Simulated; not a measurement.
**zincblende-structured GdBi**

Method: HSE06, scalar-relativistic; collinear spin; PAW, 420 eV, 4×4×4 k-mesh, Gaussian smearing of 0.05 eV. The datasets are the program's generated set soft_2.

```
Gd Bi
1.0
     0.00000    3.56201    3.56201
     3.56201    0.00000    3.56201
     3.56201    3.56201    0.00000
Gd Bi
1 1
Direct
  0.00000 0.00000 0.00000
  0.25000 0.25000 0.25000
```

This is a trial structure: such lanthanide and actinide compounds mostly take the rock-salt structure.

Magnetic state: ferromagnetic, site spin moments Gd 7.06; Bi -0.06 μB.

The volume is at zero pressure for this level.

The cell has space group F-43m (read at 0.01 Å). In it the stress is 0.00, 0.00, 0.00, 0.00, 0.00, 0.00 GPa and the largest force component 0.000 eV/Å. Each change below starts from this cell, without further relaxation. Stress is in GPa, positive in compression, in the order xx, yy, zz, yz, xz, xy; energies are counted from the cell above.

One atom was moved along a Cartesian axis, and these forces appeared. Which atom, and about how far?
```
atom  Fx (eV/Å)      Fy     Fz
 Gd1      0.000   0.096  0.000
 Bi2      0.000  -0.096  0.000
```

Atom 2 (Bi) is moved by 0.02 Å along y; the energy changes by 1.0 meV per cell. Moving the other atom the opposite way is the same thing.

What stress follows from an engineering strain of -1 % in xz, atoms carried along?

0.00, 0.01, 0.00, 0.00, 0.28, 0.00 GPa; the energy changes by 0.8 meV per cell. The gap on the mesh goes from 1.71 eV to 1.69 eV.
```
atom  Fx (eV/Å)      Fy     Fz
 Gd1      0.000  -0.079  0.000
 Bi2      0.000   0.079  0.000
```
The change of the stress over the strain gives a clamped-atom stiffness of about 28 GPa for this component.

These numbers lack spin–orbit coupling. The run wasn't fully tested for a lower electronic state. Pressures of hybrids are less tightly converged. Site moments are of spin, integrated over atomic spheres. No antiparallel order was tried.

Run times: 3 timed runs behind this (HSE06 single point; inputs of 2 atoms) took 1.7 to 4.9 min of wall time each, on 4 threads (processor not recorded). The program was a development build.
